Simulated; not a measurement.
# BPt (P1): convergence with smearing width

Aim: find how far smearing width must go before the results for BPt settle, at PBE+U. This setting moves, with any that are tied to it; all else stays.

Everything below comes from runs of the program. Logs are shortened: lines on timing, memory, paths and dates and some standing lists are left out, and cuts for length are marked.

## 1. The cell of the first run

The typed cell holds 2 atoms: a = 3.204 Å, b = 3.204 Å, c = 3.204 Å, α = 119.60°, β = 119.60°, γ = 90.69°.

The cell was built by a generator and needn't be a form met in nature.

The cell isn't the ideal one: atoms moved at random, drawn with an rms of 0.05 Å.

## 2. With smearing width 0.3 eV

Input file input.yaml:

```yaml
crystal:
  lattice:
    - [-1.61131955, 1.61131955, 2.25162652]
    - [1.61131955, -1.61131955, 2.25162652]
    - [1.61131955, 1.61131955, -2.25162652]
  atoms:
    - { symbol: B, position: [0.503942, 0.495892, -0.007734] }
    - { symbol: Pt, position: [0.004624, 0.016086, 0.007106] }
hamiltonian:
  xc: pbe
  pseudopotentials: { kind: paw }
  hubbard: { sites: [{ species: Pt, l: d, u_eff: 3.5 }] }
kpoints:
  mp_grid: { grid: [7, 7, 8] }
scf:
  occupations: { method: fermi_dirac, width: 0.3 }
output:
  forces: true
  stress: true
  eigenvalues: true
```

Potentials or basis: built-in PAW.

Launch:

```
$ dft run input.yaml --threads 2 --pin off --max-ram 5632MiB --backend cpu --events-out ev --progress --plain --runs-dir out
```

It took 4.5 s on 2 threads of Arm Neoverse V2, shared host; peak memory 0.37 GiB.

What came out:

```yaml
Free_energy: -12676.6633 eV
Pressure: 1.9 GPa
Largest_force: 0.081 eV/Å
Band_gap_on_the_k_mesh: none (metal or under the smearing width)
```

## 3. With smearing width 0.2 eV

Edit input.yaml of step 2 so:

```diff
@@ -15,3 +15,3 @@
 scf:
-  occupations: { method: fermi_dirac, width: 0.3 }
+  occupations: { method: fermi_dirac, width: 0.2 }
 output:
```

Potentials or basis: built-in PAW.

Launch:

```
$ dft run input.yaml --threads 2 --pin off --max-ram 5632MiB --backend cpu --events-out ev --progress --plain --runs-dir out
```

Run time: 4.6 s. Hardware: 2 threads of Arm Neoverse V2, shared host; peak memory 0.37 GiB.

Results:

| Item | Value |
| --- | --- |
| Free energy | -12676.6035 eV |
| Pressure | 1.7 GPa |
| Largest force | 0.094 eV/Å |
| Band gap on the k mesh | none (metal or under the smearing width) |

## 4. With smearing width 0.15 eV

Edit input.yaml of step 3 so:

```diff
@@ -15,3 +15,3 @@
 scf:
-  occupations: { method: fermi_dirac, width: 0.2 }
+  occupations: { method: fermi_dirac, width: 0.15 }
 output:
```

Launch:

```
$ dft run input.yaml --threads 2 --pin off --max-ram 5632MiB --backend cpu --events-out ev --progress --plain --runs-dir out
```

It took 5 s on 2 threads of Arm Neoverse V2, shared host; peak memory 0.37 GiB.

Results:

```
Free energy            : -12676.5826 eV
Pressure               : 1.6 GPa
Largest force          : 0.100 eV/Å
Band gap on the k mesh : none (metal or under the smearing width)
```

## 5. With smearing width 0.1 eV

Edit input.yaml of step 4 so:

```diff
@@ -15,3 +15,3 @@
 scf:
-  occupations: { method: fermi_dirac, width: 0.15 }
+  occupations: { method: fermi_dirac, width: 0.1 }
 output:
```

Launch:

```
$ dft run input.yaml --threads 2 --pin off --max-ram 5632MiB --backend cpu --events-out ev --progress --plain --runs-dir out
```

It took 5.2 s on 2 threads of Arm Neoverse V2, shared host; peak memory 0.37 GiB.

Results:

```yaml
Free_energy: -12676.5677 eV
Pressure: 1.6 GPa
Largest_force: 0.105 eV/Å
Band_gap_on_the_k_mesh: none (metal or under the smearing width)
```

## 6. With smearing width 0.05 eV

Edit input.yaml of step 5 so:

```diff
@@ -15,3 +15,3 @@
 scf:
-  occupations: { method: fermi_dirac, width: 0.1 }
+  occupations: { method: fermi_dirac, width: 0.05 }
 output:
```

Potentials or basis: built-in PAW.

Launch:

```
$ dft run input.yaml --threads 2 --pin off --max-ram 5632MiB --backend cpu --events-out ev --progress --plain --runs-dir out
```

Wall time 4.8 s (2 threads of Arm Neoverse V2, shared host); peak memory 0.37 GiB.

Results (log left out):

| Quantity | Value |
| --- | --- |
| Free energy | -12676.5585 eV |
| Pressure | 1.6 GPa |
| Largest force | 0.105 eV/Å |
| Band gap on the k mesh | none (metal or under the smearing width) |

## 7. With smearing width 0.025 eV

Edit input.yaml of step 6 so:

```diff
@@ -15,3 +15,3 @@
 scf:
-  occupations: { method: fermi_dirac, width: 0.05 }
+  occupations: { method: fermi_dirac, width: 0.025 }
 output:
```

Launch:

```
$ dft run input.yaml --threads 2 --pin off --max-ram 5632MiB --backend cpu --events-out ev --progress --plain --runs-dir out
```

Run time: 4.8 s. Hardware: 2 threads of Arm Neoverse V2, shared host; peak memory 0.37 GiB.

Results (log left out):

```
Free energy            : -12676.5559 eV
Pressure               : 1.6 GPa
Largest force          : 0.103 eV/Å
Band gap on the k mesh : none (metal or under the smearing width)
```

## 8. With smearing width 0.01 eV

Edit input.yaml of step 7 so:

```diff
@@ -15,3 +15,3 @@
 scf:
-  occupations: { method: fermi_dirac, width: 0.025 }
+  occupations: { method: fermi_dirac, width: 0.01 }
 output:
```

Launch:

```
$ dft run input.yaml --threads 2 --pin off --max-ram 5632MiB --backend cpu --events-out ev --progress --plain --runs-dir out
```

Run time: 4.7 s. Hardware: 2 threads of Arm Neoverse V2, shared host; peak memory 0.37 GiB.

It converged, with:

```yaml
Free_energy: -12676.5551 eV
Pressure: 1.6 GPa
Largest_force: 0.096 eV/Å
Band_gap_on_the_k_mesh: none (metal or under the smearing width)
```

## 9. With smearing width 0.005 eV

Edit input.yaml of step 8 so:

```diff
@@ -15,3 +15,3 @@
 scf:
-  occupations: { method: fermi_dirac, width: 0.01 }
+  occupations: { method: fermi_dirac, width: 0.005 }
 output:
```

Potentials or basis: built-in PAW.

Launch:

```
$ dft run input.yaml --threads 2 --pin off --max-ram 5632MiB --backend cpu --events-out ev --progress --plain --runs-dir out
```

What it wrote:

```text
Warning: RAYON_NUM_THREADS=2 ignored (pool sized by the plan → 2); use --threads N
B: projections on atomic orbitals take those of the free atom [He] 2s2 2p1, of charge +0.00 (hamiltonian.pseudopotentials.projection_atoms); the dataset's partial waves leave at most 3.0e-9 of an orbital's norm unspanned inside its sphere
Pt: projections on atomic orbitals take those of the free atom [Kr 4d10 4f14] 5s2 5p6 5d9 6s1, of charge +0.00 (hamiltonian.pseudopotentials.projection_atoms); the dataset's partial waves leave at most 9.1e-5 of an orbital's norm unspanned inside its sphere
Engine: dft, aarch64-unknown-linux-gnu
Pseudopotentials: kind: paw
Pseudopotential: B, paw, valence charge 3, recommended cutoff 420 eV (normal), B.paw
Pseudopotential: Pt, paw, valence charge 18, recommended cutoff 420 eV (normal), Pt.paw
Functional definition: PBE
  parameter kappa = 0.804
  parameter beta = 0.06672455060314922
  exchange = pbe_x(kappa = kappa, mu = beta*pi^2/3)
  correlation = pbe_c(beta = beta)
Crystal: 2 atoms, lattice volume = 23.384 Å³
Basis set: ecut = 420 eV, 459 PW (Γ), exchange–correlation on 48×48×48 points (8 copies of the dense FFT grid, shifted against one another)
Bands: 15, of which v1, the nominal top of the filled ones, is band 11 counted from 1 (10 counted from 0)
Symmetry: 1 space group operations
Space group: P1 (ITA 1), of the structure as read, at distance tolerance 2.9e-5 Å
k-points: 197 of 392 (time reversal used)
Non-local potential: B, projectors of the file, l = 0: 2, l = 1: 2, l = 2: 1
Non-local potential: Pt, projectors of the file, l = 0: 3, l = 1: 2, l = 2: 2, l = 3: 1
PAW form: soft (Blöchl's): semilocal exchange-correlation on the pseudo side does not see the compensation charge
PAW one-centre angular grid: B, 110 points (default); XC on 64 Gauss nodes
PAW one-centre angular grid: Pt, 590 points (default); XC on 64 Gauss nodes
Initial density: superposition of atomic densities (chi_scale 0.1, normalization cell, long waves kept (reshape's long-wave potential 0.00 eV rms))
Initial wavefunctions: pseudopotential atomic-orbital guess
Functional: x = pbe(κ = 0.804, μ = 0.2195149727645171), c = pbe(β = 0.06672455060314922)
SCF iter   1: F=—  HF=-12677.040366 eV  |F-HF|=—  |Δ(HF+E_count)|=         —  Δρ=9.92e-2  dr2=2.64e0  ethr=3.10e-3  ⟨swp⟩=4.8  Hψ=13734  notcnv=0
preconditioner: auto → none  [metal: Δε(μ)=0.002 eV  Ē_g=11.444 eV  σ=0.005 eV  W_gap=0.08  n_scr=8 (ndim 8)  ℏωp=27.7 eV  f_vac=0.000  D(μ)=2.61/eV (n_scr^D=26)  sad-step TF]
SCF iter   2: F=—  HF=-12676.551142 eV  |F-HF|=—  |Δ(HF+E_count)|=   4.89e-1  Δρ=3.30e-2  dr2=1.59e-1  ethr=3.10e-3  ⟨swp⟩=2.2  Hψ=5983  notcnv=0  defer=88
SCF iter   3: F=—  HF=-12676.548771 eV  |F-HF|=—  |Δ(HF+E_count)|=   2.37e-3  Δρ=9.69e-3  dr2=5.37e-3  ethr=7.56e-4  ⟨swp⟩=2.6  Hψ=4907  notcnv=0  defer=88
SCF iter   4: F=—  HF=-12676.555105 eV  |F-HF|=—  |Δ(HF+E_count)|=   6.33e-3  Δρ=1.43e-3  dr2=5.90e-4  ethr=2.56e-5  ⟨swp⟩=3.0  Hψ=6768  notcnv=0  defer=93
SCF iter   5: F=—  HF=-12676.554933 eV  |F-HF|=—  |Δ(HF+E_count)|=   1.72e-4  Δρ=3.32e-4  dr2=1.98e-5  ethr=2.81e-6  ⟨swp⟩=2.0  Hψ=4723  notcnv=0  defer=93
SCF iter   6: F=—  HF=-12676.554932 eV  |F-HF|=—  |Δ(HF+E_count)|=   8.75e-7  Δρ=1.10e-4  dr2=2.97e-6  ethr=9.43e-8  ⟨swp⟩=2.0  Hψ=4129  notcnv=0  defer=93
SCF iter   7: F=—  HF=-12676.554931 eV  |F-HF|=—  |Δ(HF+E_count)|=   6.35e-7  Δρ=3.50e-5  dr2=3.72e-7  ethr=1.41e-8  ⟨swp⟩=2.6  Hψ=4155  notcnv=0  defer=93
SCF iter   8: F=-12676.554931 eV  HF=-12676.554931 eV  |F-HF|=4.72e-9  |Δ(HF+E_count)|=   8.78e-8  Δρ=4.88e-6  dr2=6.54e-9  ethr=4.76e-10  ⟨swp⟩=6.3  Hψ=10628  notcnv=0
SCF 1 converged in 8 iterations: F = -12676.554931 eV  dr2 = 6.54e-9
SCF converged after 8 iterations
Free energy (F): -12676.554931 eV
Harris-Foulkes:  -12676.554931 eV  (|F-HF|=4.72e-9)
Internal energy: -12676.554833 eV  (E = F + TS)
E sigma→0 (E₀):  -12676.554882 eV
Entropy (-TS):   -0.000098 eV (-0.049 meV/atom)
Fermi energy:    18.124439 eV
--- Per-component energies (eV) ---
  E_band       = -197.210171
  E_kinetic    = 685.076232
  E_local      = -1832.315702  (includes V_loc(G=0)·N_el)
  E_nonlocal   = 212.458770
  E_hartree    = 691.303687
  E_xc         = -293.486961
  E_vxc        = -340.483511  (∫ρ·V_xc dr)
  E_hubbard    = 1.680560  (on-site DFT+U / exact-exchange correction)
  E_vhub       = -12.081034  (the Hubbard potential's part of the band-sum identity)
  E_paw        = -9533.294838  (= ΣΔE_a)
  E_vpaw       = -292.474706  (= ΣTr[D̂ρ^β])
  E_aug_tail   = 0.000197  (compensation charges beyond the density's cutoff)
  E_ewald      = -2607.976779
  E_smearing   = -0.000098  (= −TS)
  E_closure    = -0.000000  (closes the sum)
  Σ components = -12676.554931   (vs F -12676.554931, Δ=0.00e0)
--- Forces (eV/Å), atoms counted from 1 ---
  atom   1  B     -0.09047289    -0.00441443    -0.02445550
  atom   2  Pt     0.09047449     0.00443873     0.02444472
  max |Σ_I F_I| component: 2.43e-5 eV/Å
--- Stress (GPa, compression-positive) ---
        0.780314      -1.153836      -0.044315
       -1.153836       0.539773      -0.140211
       -0.044316      -0.140212       3.482897
  P = ⅓ Tr σ = 1.6010 GPa (16.010 kbar)
--- Band table (eV; the first three rows and the last of 197) ---
  k-point 0: bands = ["-79.9949", "-34.2492", "-34.2434", "-34.2382", "5.8835", "12.9512", "12.9574", "13.0418", "14.1914", "14.2620", "20.4866", "20.5000", "20.5088", "29.4932", "30.2904"]
  k-point 1: bands = ["-79.9943", "-34.2574", "-34.2537", "-34.2439", "6.3651", "12.6789", "13.1254", "13.1631", "13.3074", "14.3639", "20.5603", "20.5785", "21.5669", "30.1311", "30.7502"]
  k-point 2: bands = ["-79.9931", "-34.2885", "-34.2682", "-34.2566", "7.5530", "12.0191", "12.0816", "13.7029", "13.7330", "14.6707", "20.2743", "20.3061", "23.1283", "28.2810", "31.6720"]
  k-point 196: bands = ["-79.9922", "-34.3086", "-34.2744", "-34.2614", "8.4807", "11.4813", "11.9205", "13.0440", "14.1601", "15.3420", "19.4131", "20.3145", "24.3256", "28.3107", "30.1113"]
Occupation matrices written to <dir>
```

occupation_matrices:

```text
# The occupation matrices of the corrected shells as a run of the program 0.0.0 ended. An entry of
# hamiltonian.hubbard.sites starts from them by `starting_ns: <path of this file>`, where that key's refused
# combinations let it.
# Free energy -12676.554931 eV.
# projection_atom_B: [He] 2s2 2p1
# projection_atom_Pt: [Kr 4d10 4f14] 5s2 5p6 5d9 6s1
format: dft-occupation-matrices/1
state: converged
spin: unpolarized
projectors: all-electron-ortho-atomic
projection_frame: null
lattice: # Å
  - [-1.61131955, 1.61131955, 2.25162652]
  - [1.61131955, -1.61131955, 2.25162652]
  - [1.61131955, 1.61131955, -2.25162652]
atoms: # fractions of the lattice vectors
  - {symbol: B, position: [0.503942, 0.495892, -0.007734]}
  - {symbol: Pt, position: [0.004624, 0.016086, 0.007106]}
sites: # a site counts the atoms from 0
  - {site: 1, l: d, shell: 5, starting_ns: [{spin: up, occupation_matrix: site1_d}]} # 8.824 electrons, filled orbitals 5
occupation_matrices: # on the real harmonics m = 0, +1, -1, ... of the Cartesian axes; of spinors up first
  site1_d:
    matrix:
      - [0.773756331930556, 3.219922168386228e-5, 0.00015258781623481014, -0.0004256740877945354, 0.000335580833574292]
      - [3.219922168386228e-5, 0.9536562966596784, -0.0002573826754674829, -0.0005339972298010156, 0.0003056733303614935]
      - [0.00015258781623481014, -0.0002573826754674829, 0.9536378825148822, 0.0004972439173503186, 9.131324008513576e-5]
      - [-0.0004256740877945354, -0.0005339972298010156, 0.0004972439173503186, 0.9553541164513133, 2.773464698942591e-5]
      - [0.000335580833574292, 0.0003056733303614935, 9.131324008513576e-5, 2.773464698942591e-5, 0.7756025605797127]
```

Wall time 4.9 s (2 threads of Arm Neoverse V2, shared host); peak memory 0.37 GiB.

Results:

| Property | Result |
| --- | --- |
| Free energy | -12676.5549 eV |
| Pressure | 1.6 GPa |
| Largest force | 0.094 eV/Å |
| Band gap on the k mesh | none (metal or under the smearing width) |

## 10. The series at a glance

```
smearing width  energy less the tightest run, at zero smearing (meV/atom)  pressure (GPa)  largest force (eV/Å)  SCF cycles  CPU time (s)  peak memory (GiB)
        0.3 eV                                                      -0.20            1.87                 0.081           8           8.5               0.37
        0.2 eV                                                      -0.46            1.69                 0.094           8           8.5               0.37
       0.15 eV                                                      -0.48            1.65                 0.100           8             9               0.37
        0.1 eV                                                      -0.39            1.63                 0.105           8           9.2               0.37
       0.05 eV                                                      -0.19            1.62                 0.105           8           8.8               0.37
      0.025 eV                                                      -0.03            1.62                 0.103           8           8.9               0.37
       0.01 eV                                                      -0.01            1.62                 0.096           8           8.7               0.37
      0.005 eV                                                       0.00            1.60                 0.094           8           9.3               0.37
```

Against the tightest run, the energy stays within 1 meV/atom from 0.3 eV on; the pressure stays within 0.1 GPa from 0.2 eV on; the largest force stays within 0.005 eV/Å from 0.01 eV on. Narrower smearing needs a denser k mesh, so at a fixed mesh the narrowest width isn't the most accurate. The tightest run that finished is the yardstick and may itself not be fully converged.

Caveats: U without spin polarisation on a metal has little footing; the U is typed as a test and isn't derived for this compound.
